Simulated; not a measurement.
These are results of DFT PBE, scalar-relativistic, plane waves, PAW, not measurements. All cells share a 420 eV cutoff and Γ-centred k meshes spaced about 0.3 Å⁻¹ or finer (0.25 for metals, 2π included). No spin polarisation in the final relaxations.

Temperature and zero-point effects are left out. All come from trial cells, and lower structures may exist.

Question: Which of these relaxed structures of NiBH is the lowest in energy?
1.

```
CELL_PARAMETERS angstrom
3.82016 0.00000 0.00000
-1.91008 3.30835 0.00000
0.00000 0.00000 3.25764
ATOMIC_POSITIONS crystal
Ni 0.33333 0.66667 0.75000
Ni 0.66667 0.33333 0.25000
B 0.00000 0.00000 0.50000
B 0.00000 0.00000 0.00000
H 0.33333 0.66667 0.25000
H 0.66667 0.33333 0.75000
```

2.

```
CELL_PARAMETERS angstrom
2.86740 0.00000 0.00000
0.00000 2.86740 0.00000
0.00000 0.00000 5.22134
ATOMIC_POSITIONS crystal
Ni 0.50000 0.00000 0.14724
Ni 0.00000 0.50000 0.85276
B 0.50000 0.00000 0.74526
B 0.00000 0.50000 0.25474
H 0.50000 0.00000 0.50254
H 0.00000 0.50000 0.49746
```

Answer: 2. It has space group P4/nmm (No. 129); the next, 1, with space group P6_3/mmc (No. 194), lies 157 meV/atom higher. Counting H atoms around B and Ni (those within 1.25 times the shortest such distance or 1.15 times the sum of covalent radii; the shortest distance is added where it is long for a bond), the lowest has Ni 1, B 1 and the next has Ni 2, B 6 from 2.4 Å. The next holds B–B chains (shortest 1.63 Å); in the lowest the shortest B–B distance is 2.87 Å. Even the lowest lies +0.18 eV/atom against the elements.

With hydrogen, zero-point motion can shift such differences by 10 meV/atom or more. The P4/nmm cell has imaginary phonons, to 141i cm⁻¹ on its k mesh, which in a cell without a gap can be an artefact. Without a clear test, and held by symmetry: P6_3/mmc. Some types were kept out of the candidates beforehand, so the set may lack a known form.

Run times: 4 of the runs behind this (inputs of 6 atoms; 1 unconverged or failed) lasted 27 to 48 s of wall time each, on one thread of Intel Xeon Platinum 8259CL (Skylake/Cascade Lake). Launch command: `dft run input.yaml --threads 1 --pin off --max-ram 2560MiB --backend cpu --events-out ev --progress --plain --runs-dir out`. The hosts were shared with other jobs. The program was a development build.
